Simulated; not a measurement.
# Notes on a calculation: ThGe2 in the AlB2-type structure

The computed numbers are results of LDA, scalar-relativistic (no spin polarisation) in a plane-wave PAW code at 420 eV, Γ-centred 8×8×8 mesh, 0.05 eV Gaussian smearing; PAW files: the program's generated set soft_2.

The start was a prototype's sites filled with these elements, not a measured cell.

Starting cell:

```
CELL_PARAMETERS angstrom
4.27489 0.00000 0.00000
-2.13744 3.70216 0.00000
0.00000 0.00000 4.62868
ATOMIC_POSITIONS crystal
Th 0.00000 0.00000 0.00000
Ge 0.33333 0.66667 0.50000
Ge 0.66667 0.33333 0.50000
```

The first steps of the search for zero pressure:

```
run  level  k-mesh        kind  V (Å³/atom)  P (GPa)  gap on the mesh (eV)
  1    LDA   6×6×4  fixed cell        24.42     -8.7                 metal
```

(1) At which volume does LDA reach zero pressure?

Answer:

(1) About 21.6 Å³/atom, about 11 % under the start.

The steps that followed:

```
run  level  k-mesh                                   kind  V (Å³/atom)  P (GPa)  E − E(final) (meV/atom)  gap on the mesh (eV)
  2    LDA   6×6×4  shape and atoms relaxed, volume fixed        24.42     -8.6                        –                 metal
  3    LDA   6×6×4  shape and atoms relaxed, volume fixed        23.20     -5.7                        –                 metal
  4    LDA   6×6×4  shape and atoms relaxed, volume fixed        22.04     -1.8                        –                 metal
  5    LDA   6×6×4  shape and atoms relaxed, volume fixed        21.59      0.2                        –                 metal
  6    LDA   8×8×8  shape and atoms relaxed, volume fixed        21.59      0.3                      0.1                 metal
  7    LDA   8×8×8  shape and atoms relaxed, volume fixed        21.63      0.1                      0.0                 metal
```

The final structure (symmetry read at 0.01 Å). It takes space group P6/mmm (No. 191, hexagonal). Conventional cell: a = 4.341 Å, b = 4.341 Å, c = 3.977 Å, α = 90.00°, β = 90.00°, γ = 120.00°. Th (site symmetry 6/mmm) is surrounded by 12 Ge at 3.20 Å. Ge (site symmetry -6m2) is surrounded by 3 Ge at 2.51 Å. (Neighbours are counted to 15 % beyond the shortest distance.)

```
atom  site  symmetry       x       y       z
  Th    1a     6/mmm  0.0000  0.0000  0.0000
  Ge    2d      -6m2  0.3333  0.6667  0.5000
```

At the final geometry the gap, band path included, is zero (metallic). The equation of state gives B0 = 100 GPa and B0′ = 4.1. Against the elements' standard states, run alike and uncorrected, the formation energy is -0.56 eV/atom. The runs in the table took roughly 1.9 core-minutes.

Spin–orbit coupling, which matters for such heavy elements, is left out.
